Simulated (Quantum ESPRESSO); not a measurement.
The system is Te2Br.

```
Te Br
1.0
     0.00000    3.75720    3.75720
     3.75720    0.00000    3.75720
     3.75720    3.75720    0.00000
Te Br
2 1
Direct
  0.25000 0.25000 0.25000
  0.75000 0.75000 0.75000
  0.00000 0.00000 0.00000
```

The cell was built by a generator and needn't be a form met in nature.

Base run:

```yaml
Program: Quantum ESPRESSO 7.5
Functional: PBE
Potentials_or_basis: SSSP 1.3 efficiency PBE
Cutoff: 748 eV
Density_cutoff: 5987 eV
k_mesh: 6 × 6 × 6
Occupations: fermi-dirac, width 0.05 eV
Spin: no spin polarisation
```

Its results: band gap on the k mesh none (metal or under the smearing width); pressure -1.9 GPa.

Task: The run is repeated on the same cell with these changes: functional from PBE to LDA; occupations from fermi-dirac, width 0.05 eV to fermi-dirac, width 0.136 eV. What comes out?

Result: Band gap on the k mesh none (metal or under the smearing width); pressure -4.7 GPa.

Caveats: an odd number of electrons without spin polarisation forces a metal; a magnetic or distorted state may lie lower; the potentials were made for another functional, which shifts forces and pressure (some runs).

Of two timed runs behind this (inputs of 3 atoms), the shorter took 34 s of wall time and the longer 67 s, on one thread of Intel Xeon Platinum 8488C (Sapphire Rapids). Among them: PBE single point, 34 s. The hosts were shared, so the times are rough.
